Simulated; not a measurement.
An input:

```yaml
crystal:
  lattice:
    - [0.0, 2.0295462554, 2.0295462554]
    - [2.0295462554, 0.0, 2.0295462554]
    - [2.0295462554, 2.0295462554, 0.0]
  atoms:
    - { symbol: Al, position: [0.0, 0.0, 0.0] }
hamiltonian:
  xc: revpbe
  pseudopotentials:
    kind: paw_fr
    paw:
      Al: "pseudopotentials/Al.paw"
basis:
  ecutwfc: 420
  fft_grid_basis: typed
kpoints:
  mp_grid: { grid: [13, 13, 13], shift: [0, 0, 0] }
magnetization:
  noncollinear: true
  spin_orbit: true
scf:
  occupations: { method: fermi_dirac, width: 0.1 }
```

Terminal output

```
Engine: dft, x86_64-unknown-linux-gnu
Pseudopotentials: kind: paw_fr
Pseudopotential: Al, paw_fr, valence charge 3, recommended cutoff 420 eV (normal) 
Functional definition: revPBE
  parameter kappa = 1.245
  parameter beta = 0.06672455060314922
  exchange = pbe_x(kappa = kappa, mu = beta*pi^2/3)
  correlation = pbe_c(beta = beta)
non-collinear run that drives no moment, with spin-orbit: no starting moment large enough to seed its density (crystal.atoms[].spin), no starting occupations that ask for one, no magnetisation constraint and no magnetic field, so the semilocal B_xc is pinned to zero
Crystal: 1 atoms, lattice volume = 16.720 Å³
Basis set: ecut = 420 eV, 331 PW (Γ)
Bands: 12, of which v1, the nominal top of the filled ones, is band 3 counted from 1 (2 counted from 0)
Symmetry: 48 space group operations + 48 with time reversal
Magnetic group: BNS 225.117 (UNI 1619), of the structure as read, at distance tolerance 2.6e-5 Å
k-points: 84 of 2197
Projection manifold: j_resolved (fully-relativistic pseudo-atomic orbitals)
Non-local potential: Al, projectors of the file, l = 0: 2, l = 1: 4, l = 2: 2
PAW form: soft (Blöchl's): semilocal exchange-correlation on the pseudo side does not see the compensation charge
PAW frozen core: Al, regenerated for the run's functional, and the local potential with it (the file was generated under x = pbe(κ = 0.804, μ = 0.2195149727645171), c = pbe(β = 0.06672455060314922))
PAW one-centre angular grid: Al, 110 points (default); XC on 64 Gauss nodes
Initial density: superposition of atomic densities (chi_scale 0.1, normalization cell)
Initial wavefunctions: pseudopotential atomic-orbital guess
Functional: x = revpbe(κ = 1.245, μ = 0.2195149727645171), c = pbe(β = 0.06672455060314922)
SCF iter   1: F=—  HF=-539.653791 eV  |F-HF|=—  |Δ(HF+E_count)|=         —  Δρ=2.38e-2  dr2=1.02e-1  dr2_m=0.00e0 (ungated)  ethr=3.10e-3  |M|=0.00e0 ∫|m|=0.00e0 μB  |m|>n=0.0e0 m-floor=0.0e0 τ_xc=0.0e0  β_m=0.30  ⟨swp⟩=6.0  Hψ=4921  notcnv=0  defer=8
SCF iter   2: F=—  HF=-539.644282 eV  |F-HF|=—  |Δ(HF+E_count)|=   9.51e-3  Δρ=1.65e-2  dr2=4.88e-2  dr2_m=0.00e0 (ungated)  ethr=3.10e-3  |M|=0.00e0 ∫|m|=0.00e0 μB  |m|>n=0.0e0 m-floor=0.0e0 τ_xc=0.0e0  β_m=0.64  ⟨swp⟩=1.1  Hψ=853  notcnv=0  defer=32
SCF iter   3: F=—  HF=-539.626754 eV  |F-HF|=—  |Δ(HF+E_count)|=   1.75e-2  Δρ=3.05e-4  dr2=1.71e-5  dr2_m=0.00e0 (ungated)  ethr=1.63e-3  |M|=0.00e0 ∫|m|=0.00e0 μB  |m|>n=0.0e0 m-floor=0.0e0 τ_xc=0.0e0  β_m=0.71  ⟨swp⟩=1.6  Hψ=451  notcnv=0  defer=174
SCF iter   4: F=—  HF=-539.626742 eV  |F-HF|=—  |Δ(HF+E_count)|=   1.22e-5  Δρ=3.93e-5  dr2=1.40e-7  dr2_m=0.00e0 (ungated)  ethr=5.72e-7  |M|=0.00e0 ∫|m|=0.00e0 μB  |m|>n=0.0e0 m-floor=0.0e0 τ_xc=0.0e0  β_m=0.81  ⟨swp⟩=2.2  Hψ=505  notcnv=0  defer=228
SCF iter   5: F=-539.626741 eV  HF=-539.626741 eV  |F-HF|=5.73e-10  |Δ(HF+E_count)|=   4.24e-7  Δρ=3.79e-6  dr2=1.48e-9  dr2_m=0.00e0 (ungated)  ethr=3.33e-9  |M|=0.00e0 ∫|m|=0.00e0 μB  |m|>n=0.0e0 m-floor=0.0e0 τ_xc=0.0e0  ⟨swp⟩=2.0  Hψ=792  notcnv=0
SCF 1 converged in 5 iterations: F = -539.626741 eV  dr2 = 1.48e-9
SCF converged after 5 iterations
Magnetization: |M| = 0.0000 μB,  M = (+0.0000, +0.0000, +0.0000) μB
Absolute magnetization: 0.0000 μB (∫|m|)
  site 0: m = (+0.0000, +0.0000, +0.0000) μB, |m| = 0.0000 μB  (R = 1.18 Å)
Free energy (F): -539.626741 eV
Harris-Foulkes:  -539.626741 eV  (|F-HF|=5.73e-10)
Internal energy: -539.612298 eV  (E = F + TS)
E sigma→0 (E₀):  -539.619520 eV
Entropy (-TS):   -0.014443 eV (-14.443 meV/atom)
Fermi energy:    7.826154 eV
--- Per-component energies (eV) ---
  E_band       = 10.507056
  E_kinetic    = 22.589359
  E_local      = 9.921613  (includes V_loc(G=0)·N_el)
  E_nonlocal   = 9.983853
  E_hartree    = 0.105338
  E_xc         = -39.717983
  E_vxc        = -28.760765  (∫ρ·V_xc dr)
  E_paw        = -469.288450  (= ΣΔE_a)
  E_vpaw       = -3.437641  (= ΣTr[D̂ρ^β])
  E_aug_tail   = -0.000002  (compensation charges beyond the density's cutoff)
  E_ewald      = -73.191667
  E_core_change = -0.014360  (= ΣΔE_core)
  E_smearing   = -0.014443  (= −TS)
  E_closure    = 0.000000  (closes the sum)
  Σ components = -539.626741   (vs F -539.626741, Δ=0.00e0)
```

The run behind this needed 2.5 s (wall time) on one thread (processor not recorded). The program was a development build.
